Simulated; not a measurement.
# Hg (hcp type): a single-point run

Wanted: a converged single-point run for Hg (hcp type), and a check of what comes out. The structure is shown as the input types it.

Program: an electronic-structure code. Level of theory: DFT, PBE, all-electron PAW with datasets made for the crystal, scalar-relativistic. These are calculated values, not measurements.

## 1. The starting structure

The structure is hexagonal, space group P6_3/mmc (No. 194). Conventional cell: a = 2.697 Å, b = 2.697 Å, c = 4.469 Å, α = 90.00°, β = 90.00°, γ = 120.00°. Hg (site symmetry -6m2) is surrounded by 12 Hg at 2.70 to 2.72 Å.

As a file:

```cif
data_structure
_symmetry_space_group_name_H-M 'P 1'
_symmetry_Int_Tables_number 1
_cell_length_a 2.6974
_cell_length_b 2.6974
_cell_length_c 4.4690
_cell_angle_alpha 90.000
_cell_angle_beta 90.000
_cell_angle_gamma 120.000
_cell_volume 28.16
loop_
_atom_site_label
_atom_site_type_symbol
_atom_site_fract_x
_atom_site_fract_y
_atom_site_fract_z
_atom_site_occupancy
Hg1 Hg 0.33333 0.66667 0.25000 1
Hg2 Hg 0.66667 0.33333 0.75000 1
```

## 2. The calculation

Contents of input.yaml:

```yaml
crystal:
  lattice:
    - [2.697443033, 0.0, 0.0]
    - [-1.3487215165, 2.3360541919, 0.0]
    - [0.0, 0.0, 4.4689626135]
  atoms:
    - { symbol: Hg, position: [0.3333333333, 0.6666666667, 0.25] }
    - { symbol: Hg, position: [0.6666666667, 0.3333333333, 0.75] }
kpoints:
  mp_grid: { grid: [14, 14, 8] }
scf:
  occupations: { method: fixed }
  max_iter: 100
hamiltonian:
  xc: pbe
  pseudopotentials: { kind: all_electron, datasets: crystal }
output:
  forces: true
  stress: true
  eigenvalues: true
```

On the command line:

```console
> dft run input.yaml --threads 1 --pin off --max-ram 2048MiB --backend cpu --events-out ev --progress --plain --runs-dir out
```

Q: Will this input give a usable result? If not, why, and what should change?

The run converged and reported no error, with warnings (band overlap at count, crystal datasets made, metallic iterate). It gives a pressure of 122 GPa, which is large; a structure far from rest gives such values too, whatever the setting.

In the input, scf.occupations.method is fixed; scf.occupations.width is missing. The risk: fixed occupations where they can't hold. It still converged here, which does not make the setting sound.

The test: set scf.occupations.method to fermi_dirac and scf.occupations.width to 0.05.

Timing: of two timed runs behind this (inputs of 2 atoms), the shorter took 10 s of wall time and the longer 11 s, on one thread of Arm Neoverse V2. The hosts were shared with other jobs. The program was a development build.
